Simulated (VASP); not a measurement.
Set up this calculation in VASP 6.6.1, as the native input.

```yaml
Task: single point
Functional: PBE
Potentials_or_basis: VASP PAW PBE potentials, release 64 (Yb, Pd)
Cutoff: 520 eV
k_mesh: 10 × 10 × 10
Occupations: gaussian, width 0.05 eV
Spin: no spin polarisation
Dipole_correction: no
Further_INCAR_settings: ALGO = Normal; EDIFF = 1e-06; NBANDS = 24
```

The structure of YbPd lies in POSCAR:

```
YbPd
1.0
    3.4470001228      0.0000000000      0.0000000000
    0.0000000000      3.4470001228      0.0000000000
    0.0000000000      0.0000000000      3.4470001228
Yb Pd
1 1
Direct
    0.0000000000      0.0000000000      0.0000000000
    0.5000000000      0.5000000000      0.5000000000
```

The cell comes from a database or a generator and needn't be the stable form of this composition.

These files were run (other wordings do the same):

INCAR

```
SYSTEM = YbPd
PREC = Accurate
ENCUT = 520
EDIFF = 1E-6
ISMEAR = 0
SIGMA = 0.05
LREAL = .FALSE.
LASPH = .TRUE.
NELM = 100
ALGO = Normal
ISIF = 2
LWAVE = .FALSE.
LCHARG = .FALSE.
GGA = PE
NBANDS = 24
```

KPOINTS

```
Automatic mesh
0
G
  10 10 10
  0 0 0
```

Potentials or basis: VASP PAW PBE potentials, release 64 (Yb, Pd).

Run with:

```bash
$ cat potpaw_PBE.64/Yb/POTCAR potpaw_PBE.64/Pd/POTCAR > POTCAR
$ mpirun -np 1 vasp_std > vasp.out
```

It gave:

* Pressure: 4.2 GPa
* Band gap on the k mesh: none (metal or under the smearing width)

Caveat: without U or exact exchange the f levels are misplaced, which can close gaps and shift moments and volumes.

It took 62 s on 1 thread of AMD EPYC 7R13 Processor (Zen 3) (shared host), peak memory 0.18 GiB.
